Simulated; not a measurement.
**LuN: single point, PBE (computed with an electronic-structure code, plane waves, PAW)**

```cif
data_structure
_symmetry_space_group_name_H-M 'P 1'
_symmetry_Int_Tables_number 1
_cell_length_a 3.3701
_cell_length_b 3.3701
_cell_length_c 3.3701
_cell_angle_alpha 60.000
_cell_angle_beta 60.000
_cell_angle_gamma 60.000
_cell_volume 27.06
loop_
_atom_site_label
_atom_site_type_symbol
_atom_site_fract_x
_atom_site_fract_y
_atom_site_fract_z
_atom_site_occupancy
Lu1 Lu 0.50000 0.50000 0.50000 1
N1 N 0.00000 0.00000 0.00000 1
```

Run with:

```bash
dft run input.yaml --threads 4 --pin off --max-ram 6144MiB --backend cpu --events-out ev --progress --plain --runs-dir out
```

input.yaml:

```yaml
crystal:
  lattice:
    - [0.0, 2.3829990674, 2.3829990674]
    - [2.3829990674, 0.0, 2.3829990674]
    - [2.3829990674, 2.3829990674, 0.0]
  atoms:
    - { symbol: Lu, position: [0.5, 0.5, 0.5] }
    - { symbol: "N", position: [0.0, 0.0, 0.0] }
basis:
  ecutwfc: 420
  ecutrho_ratio: 4
kpoints:
  mp_grid: { grid: [8, 8, 8] }
hamiltonian:
  xc: pbe
scf:
  occupations: { method: gaussian, width: 0.05 }
output:
  forces: true
  stress: true
  eigenvalues: true
```

Output (shortened):

```
Engine: dft, aarch64-unknown-linux-gnu
Crystal: 2 atoms, lattice volume = 27.065 Å³
Basis set: ecut = 420 eV, 531 PW (Γ), exchange–correlation on 48×48×48 points (8 copies of the dense FFT grid, shifted against one another)
Bands: 19, of which v1, the nominal top of the filled ones, is band 15 counted from 1 (14 counted from 0)
Symmetry: 48 space group operations
Space group: Fm-3m (ITA 225), of the structure as read, at distance tolerance 3.0e-5 Å
k-points: 29 of 512
Initial wavefunctions: pseudopotential atomic-orbital guess
Functional: x = pbe(κ = 0.804, μ = 0.2195149727645171), c = pbe(β = 0.06672455060314922)
SCF iter   1: F=—  HF=-15119.950588 eV  |F-HF|=—  |Δ(HF+E_count)|=         —  Δρ=6.93e-4  dr2=6.90e-5  ethr=1.77e-3  ⟨swp⟩=5.2  Hψ=3122  notcnv=0
[…]
SCF iter   2: F=—  HF=-15119.948206 eV  |F-HF|=—  |Δ(HF+E_count)|=   2.38e-3  Δρ=2.68e-4  dr2=6.33e-6  ethr=2.30e-7  ⟨swp⟩=4.5  Hψ=2066  notcnv=0
SCF iter   3: F=—  HF=-15119.948186 eV  |F-HF|=—  |Δ(HF+E_count)|=   2.00e-5  Δρ=2.24e-4  dr2=3.74e-6  ethr=2.11e-8  ⟨swp⟩=3.0  Hψ=1271  notcnv=0
SCF iter   4: F=—  HF=-15119.948195 eV  |F-HF|=—  |Δ(HF+E_count)|=   8.50e-6  Δρ=5.87e-5  dr2=1.98e-7  ethr=1.25e-8  ⟨swp⟩=2.8  Hψ=1219  notcnv=0
SCF iter   5: F=—  HF=-15119.948195 eV  |F-HF|=—  |Δ(HF+E_count)|=   6.84e-8  Δρ=3.32e-5  dr2=5.14e-8  ethr=6.61e-10  ⟨swp⟩=2.4  Hψ=995  notcnv=0
SCF iter   6: F=-15119.948195 eV  HF=-15119.948195 eV  |F-HF|=1.55e-8  |Δ(HF+E_count)|=   5.89e-8  Δρ=5.71e-6  dr2=3.56e-9  ethr=1.71e-10  ⟨swp⟩=8.0  Hψ=3314  notcnv=0
SCF 1 converged in 6 iterations: F = -15119.948195 eV  dr2 = 3.56e-9
  greatest PAW one-centre occupation: 0.998 electrons in one spin orbital (limit 2), on the Lu atom at site 0 (counted from 0), in its partial waves of l = 0
SCF converged after 6 iterations
Free energy (F): -15119.948195 eV
Harris-Foulkes:  -15119.948195 eV  (|F-HF|=1.55e-8)
Internal energy: -15119.948038 eV  (E = F + TS)
E sigma→0 (E₀):  -15119.948116 eV
Entropy (-TS):   -0.000157 eV (-0.078 meV/atom)
Fermi energy:    16.636358 eV
--- Forces (eV/Å), atoms counted from 1 ---
  atom   1  Lu     0.00000000    -0.00000000    -0.00000000
  atom   2  N     -0.00000000     0.00000000    -0.00000000
--- Stress (GPa, compression-positive) ---
       -0.498781      -0.000000       0.000000
       -0.000000      -0.498781       0.000000
        0.000000      -0.000000      -0.498781
  P = ⅓ Tr σ = -0.4988 GPa (-4.988 kbar)
```

In short: gap on the mesh zero (metallic on this mesh); pressure -0.5 GPa.

Time: 0.48 s on 4 threads of Arm Neoverse V2, with other jobs on the host, peak memory 0.29 GiB.

Caveats: spin–orbit coupling is left out.
